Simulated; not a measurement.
A single-point calculation of Al2InSb3 as one 6-atom ordering (Imm2) on the zincblende lattice with a plane-wave code, at the level PBE+SOC. The geometry is the r2SCAN minimum.

The input:
```yaml
crystal:
  lattice:
    - [-2.2267104829, 6.6752251536, 3.1492345317]
    - [2.2267104829, -6.6752251536, 3.1492345317]
    - [2.2267104829, 6.6752251536, -3.1492345317]
  atoms:
    - { symbol: Al, position: [0.6680648356, 0.9996889139, 0.6683759217] }
    - { symbol: Sb, position: [0.4341943476, 0.2606502589, 0.1735440887] }
    - { symbol: Al, position: [0.3313129922, -0.0003110861, 0.3316240783] }
    - { symbol: Sb, position: [0.0871061703, 0.2606502589, 0.8264559113] }
    - { symbol: In, position: [0.0009871831, 0.0009871831, 0.0] }
    - { symbol: Sb, position: [0.7283344713, 0.2283344713, 0.5] }
kpoints:
  mp_grid: { grid: [8, 8, 8] }
  band_path:
    path:
      - [0.0, 0.0, 0.0]
      - [0.5, -0.5, 0.5]
      - [0.2778186262, -0.2778186262, 0.7221813738]
      - [-0.2778186262, 0.2778186262, 0.2778186262]
      - [0.3056439793, 0.3056439793, -0.3056439793]
      - [0.6943560207, -0.3056439793, 0.3056439793]
      - [0.0, 0.5, 0.0]
      - [0.25, 0.25, 0.25]
      - [0.5, 0.0, 0.0]
    npoints: 1
hamiltonian:
  xc: pbe
scf:
  occupations: { method: fermi_dirac, width: 0.02 }
  n_extra_bands: 10
magnetization:
  noncollinear: true
  spin_orbit: true
output:
  forces: true
  stress: true
  eigenvalues: true
```

Run as `dft run input.yaml --threads 4 --pin off --max-ram 6451MiB --backend cpu --events-out ev --progress --plain --runs-dir out`. Wall time 2.1 min on 4 threads of Arm Neoverse V2, on a shared host; peak host memory 2.7 GiB.

Main lines of the log:
```
Pseudopotential: Al, paw_fr, valence charge 3, recommended cutoff 420 eV (normal)
Pseudopotential: Sb, paw_fr, valence charge 15, recommended cutoff 420 eV (normal)
Pseudopotential: In, paw_fr, valence charge 13, recommended cutoff 420 eV (normal)
Functional definition: PBE
Crystal: 6 atoms, lattice volume = 187.238 Å³
Basis set: ecut = 420 eV, 3683 PW (Γ), FFT grids on a1+a2, a2+a3, a3
Bands: 74, of which v1, the nominal top of the filled ones, is band 64 counted from 1 (63 counted from 0)
Symmetry: 4 space group operations + 4 with time reversal
Magnetic group: BNS 44.230 (UNI 328)
k-points: 95 of 512 (time reversal used)
Projection manifold: j_resolved (fully-relativistic pseudo-atomic orbitals)
preconditioner: auto → Resta (q_TF=auto, 2.281 Å⁻¹)  ε∞=3.5  [insulator: Δε(μ)=0.569 eV  σ=0.020 eV  ℏωp=15.8 eV]
SCF 1 converged in 8 iterations: F = -26136.375866 eV  dr2 = 4.36e-8
Free energy (F): -26136.375866 eV
Fermi energy:    6.951032 eV
--- Forces (eV/Å), atoms counted from 1 ---
  atom   1  Al      0.00000      0.00236    -0.00594
  atom   2  Sb      0.00000      0.02813      0.02438
  atom   3  Al      0.00000    -0.00236    -0.00594
  atom   4  Sb      0.00000    -0.02813      0.02438
  atom   5  In      0.00000      0.00000      0.01265
  atom   6  Sb      0.00000      0.00000    -0.04954
--- Stress (GPa, compression-positive) ---
        1.253798       0.000000       0.000000
        0.000000       1.294942       0.000000
        0.000000       0.000000       1.316633
  P = ⅓ Tr σ = 1.2885 GPa (12.885 kbar)
```

The file bands.tsv (bands near the Fermi energy, numbered from 0, rounded):
```tsv
# k_distance	band_54	band_55	band_56	band_57	band_58	band_59	band_60	band_61	band_62	band_63	band_64	band_65	band_66	band_67	band_68	band_69	band_70	band_71
# fermi_ev = 6.951032
# [0, 0, 0] at k_distance = 0.000000
# [0.5, -0.5, 0.5] at k_distance = 0.470635
# [0.2778186262, -0.2778186262, 0.7221813738] at k_distance = 1.097572
# [-0.2778186262, 0.2778186262, 0.2778186262] at k_distance = 1.593701
# [0.3056439793, 0.3056439793, -0.3056439793] at k_distance = 2.586882
# [0.6943560207, -0.3056439793, 0.3056439793] at k_distance = 3.107263
# [0, 0.5, 0] at k_distance = 3.962517
# [0.25, 0.25, 0.25] at k_distance = 4.197834
# [0.5, 0, 0] at k_distance = 4.903267
# levels_relative_to = fermi_ev
0.000	-2.307	-2.307	-1.963	-1.963	-1.006	-1.006	-0.340	-0.340	-0.293	-0.293	0.291	0.291	1.120	1.120	1.668	1.668	2.423	2.423
0.471	-2.598	-2.598	-2.353	-2.353	-2.076	-2.076	-1.129	-1.129	-0.724	-0.724	0.686	0.686	0.860	0.860	1.663	1.663	2.024	2.024
1.098	-2.906	-2.804	-2.701	-2.639	-2.545	-2.444	-2.395	-2.376	-1.710	-1.693	0.737	0.764	1.067	1.076	1.312	1.321	1.733	1.752
1.594	-2.906	-2.804	-2.701	-2.639	-2.545	-2.444	-2.395	-2.376	-1.710	-1.693	0.737	0.764	1.067	1.076	1.312	1.321	1.733	1.752
2.587	-2.115	-2.115	-1.698	-1.698	-1.465	-1.465	-1.243	-1.243	-0.970	-0.970	0.518	0.518	0.833	0.833	0.974	0.974	1.918	1.918
3.107	-2.115	-2.115	-1.698	-1.698	-1.465	-1.465	-1.243	-1.243	-0.970	-0.970	0.518	0.518	0.833	0.833	0.974	0.974	1.918	1.918
3.963	-3.401	-3.401	-2.558	-2.558	-2.445	-2.445	-1.642	-1.642	-1.239	-1.239	0.451	0.451	2.430	2.430	2.652	2.652	3.064	3.064
4.198	-3.176	-3.164	-2.709	-2.632	-2.500	-2.433	-1.776	-1.749	-1.711	-1.633	1.285	1.409	1.683	1.757	2.889	2.921	2.960	2.963
4.903	-2.052	-2.052	-1.864	-1.864	-1.826	-1.826	-1.498	-1.498	-1.127	-1.127	0.444	0.444	1.497	1.497	1.694	1.694	2.632	2.632
```
In order the rows are Γ, X, F₀, Σ₀, Λ₀, G₀, R, W, S.

PBE+SOC gives a direct gap of 0.58 eV at Γ. The gap is the least over the mesh and the extra points. The mean pressure at these positions is +1.29 GPa, compression counted positive. The largest force is 0.05 eV/Å.

All values are calculated for a non-magnetic cell, which may be hypothetical.
